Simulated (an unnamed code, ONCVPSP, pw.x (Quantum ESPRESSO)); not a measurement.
**From atom to crystal: ONCV potential for hydrogen (H)**

ONCVPSP 4.0.1 input, shortened (lines: element, Z, core and valence counts, functional; n l f; lmax; l rc ep ncon nbas qcut; lloc lpopt rc5 dvloc0; l nproj debl; icmod fcfact rcfact), PBE, scalar-relativistic:

```
  H 1.00    0    1        4      upf
    1    0    1.00
    1
    0    0.90    0.00    3    7    7.70
    1    0.75    0.36    4    7   11.30
    1    5    0.75    0.00
    0    2    3.50
    1    0    2.50
    0    0.00    0.00
```

Atomic tests: cutoffs needed: 19 Ha and 28 Ha (the cutoffs (Ha) at which the residual kinetic energy of the hardest occupied pseudo-wave falls to 1 and 0.1 mHa per electron); ghost test: no bound ghost flagged; no localised positive-energy state flagged.

Crystal test: diamond H in pw.x 7.5, no spin, 15³ k-points, Fermi–Dirac smearing 0.01 Ry, cutoffs 65/260 Ry. The reference is all-electron LAPW (unnamed code) with the same functional, mesh and smearing; V0 and B0 come from Birch–Murnaghan fits to the pressures at five volumes. Errors are pseudo minus all-electron; Δ is the rms difference of the E(V) curves that follow from these fits, minima aligned, over ±6 % about the mean V0. Mesh and smearing are coarse, so the numbers serve the comparison and aren't converged zero-temperature values; the lattice is a test structure that the element need not adopt.

All-electron: a0 = 3.013 Å (V0 = 3.42 Å³/atom), B0 = 91.2 GPa.

Q: How far does the potential miss the all-electron equation of state?

A: mean pressure error (GPa): -0.66; a0 (Å): 3.006; a0 error (%): -0.24; B0 error (%): +0.7; Δ (meV/atom): 0.5.

```
V (Å³/atom)  P all-electron (GPa)  P pseudo (GPa)
      3.256                  4.83            4.10
      3.341                  2.18            1.49
      3.427                 -0.21           -0.86
      3.513                 -2.36           -2.98
      3.598                 -4.29           -4.88
```

Q: At the middle volume, how do free energy and pressure move when the wave cutoff is lowered (ecutrho kept at four times it)?

A:

| cutoff (Ry) | shift of F (meV/atom) | shift of P (GPa) |
| --- | --- | --- |
| 29 | +79.5 | -6.67 |
| 39 | +21.6 | -2.86 |
| 52 | +3.0 | -0.72 |

The run at the middle volume (120 k-points, 7 iterations) took about 3.8 s on one core of a shared host (AMD EPYC 9R14, 32 threads, 123 GiB, load 10).
